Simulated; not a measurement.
## Relaxing GeP3

Computed with DFT PBE, scalar-relativistic, plane waves, PAW. Cutoff 420 eV, Γ-centred k mesh, Gaussian smearing, no spin polarisation in the final step.

The start puts GeP3 on the anti-Li3N structure type (P6/mmm, No. 191), with Ge in place of N, P in place of Li, at a guessed volume.

```yaml
crystal:
  lattice:
    - [4.30589, 0.00000, 0.00000]
    - [-2.15295, 3.72901, 0.00000]
    - [0.00000, 0.00000, 4.54442]
  atoms:
    - { symbol: Ge, position: [0.00000, 0.00000, 0.00000] }
    - { symbol: P, position: [0.00000, 0.00000, 0.50000] }
    - { symbol: P, position: [0.33333, 0.66667, 0.00000] }
    - { symbol: P, position: [0.66667, 0.33333, 0.00000] }
```

Cell and atoms relax at zero pressure; the relaxation can't lower the symmetry of the start. After a coarse first stage the cell is made exact in the group found at 0.06 Å.

Energies over the elements count from the elements' standard structures at the same level, with no empirical corrections.

Task: Describe the relaxed structure.

Result: It keeps P6/mmm (No. 191). The result has the Li3N structure. Conventional cell: a = 4.566 Å, c = 4.727 Å. Around Ge lie 2 P at 2.36 Å and 6 P at 2.64 Å; P on Wyckoff site b (1 atom of the primitive cell) has 2 Ge at 2.36 Å; P on Wyckoff site c (2 atoms of the primitive cell) has 3 Ge at 2.64 Å and 3 P at 2.64 Å.

```cif
data_structure
_symmetry_space_group_name_H-M 'P6/mmm'
_symmetry_Int_Tables_number 191
_cell_length_a 4.5664
_cell_length_b 4.5664
_cell_length_c 4.7270
_cell_angle_alpha 90.000
_cell_angle_beta 90.000
_cell_angle_gamma 120.000
_cell_volume 85.36
loop_
_atom_site_label
_atom_site_type_symbol
_atom_site_symmetry_multiplicity
_atom_site_Wyckoff_symbol
_atom_site_fract_x
_atom_site_fract_y
_atom_site_fract_z
_atom_site_occupancy
Ge1 Ge 1 a 0.00000 0.00000 0.00000 1
P1 P 1 b 0.00000 0.00000 0.50000 1
P2 P 2 c 0.33333 0.66667 0.00000 1
```

Task: What are its volume, energy, density and gap?

Result: The volume per atom is 21.34 Å³. The density is 3.22 g/cm³, the energy over the elements is 1.04 eV/atom and the gap on the 12×12×10 mesh is 0 eV (a metal).

The final run used a 12×12×10 mesh on its 4-atom cell and 0.10 eV smearing. For metals, differences of a few meV/atom aren't resolved. Symmetry constrained the relaxation, so the result can be a saddle point. The steps took of the order of 70 core-seconds in all.